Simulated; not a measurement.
The elements of this relaxed trial crystal are hidden behind letters.

```
lattice vectors (Å)
   5.5349    0.0000    0.0000
   0.0000    5.5349    0.0000
   0.0000    0.0000    3.2141
fractional positions
X 0.6794 0.6794 0.0000
X 0.1794 0.8206 0.5000
X 0.8206 0.1794 0.5000
X 0.3206 0.3206 0.0000
Z 0.8178 0.8178 0.5000
Z 0.1822 0.1822 0.5000
Z 0.6822 0.3178 0.0000
Z 0.3178 0.6822 0.0000
```

Method: DFT PBE, scalar-relativistic, plane waves, PAW. Plane waves to 420 eV, a 6×6×8 mesh through Γ for the 8-atom cell and 0.02 eV Gaussian smearing; no spin polarisation.

| Item | Value |
| --- | --- |
| Space group | P4_2/mnm (No. 136) |
| Conventional cell | a = 5.535 Å, c = 3.214 Å |
| Volume per atom | 12.31 Å³ |
| Density | 5.65 g/cm³ |
| Energy over the elements | −0.396 eV/atom |
| Gap on the 6×6×8 mesh of the 8-atom cell | 1.74 eV |

Energies are uncorrected and count from the elements' standard states at the same level.

Q: X is a p-block element of period 4 and Z is a p-block element of period 2. Which elements are they?

A: X = Ga, Z = N, so the formula is GaN. Density times volume gives a mean mass of 5.65 × 12.31/1.6605 = 41.9 u per atom, and this set has 41.9 u. Ga is surrounded by 4 N at 1.94–2.00 Å; N has 4 Ga at 1.94–2.00 Å. Other sets within the hints have nearly the same mass, so mass alone doesn't settle it; this one was computed.

Kohn–Sham gaps at this level usually fall short of measured ones. A later test with randomly moved atoms came back to the same energy, though modes that don't fit the test's cell weren't probed.

Wall-clock times with 8 atoms in the input, where recorded: PBE single point, 5.3 s; PBE cell relaxation (2 runs), 55 to 61 s each. They ran on one thread of Arm Neoverse V1. Launch command: `dft run input.yaml --threads 1 --pin off --max-ram 2560MiB --backend cpu --events-out ev --progress --plain --runs-dir out`. Each time covers all that its run computed. The hosts were shared, so the times are rough. The program was a development build.
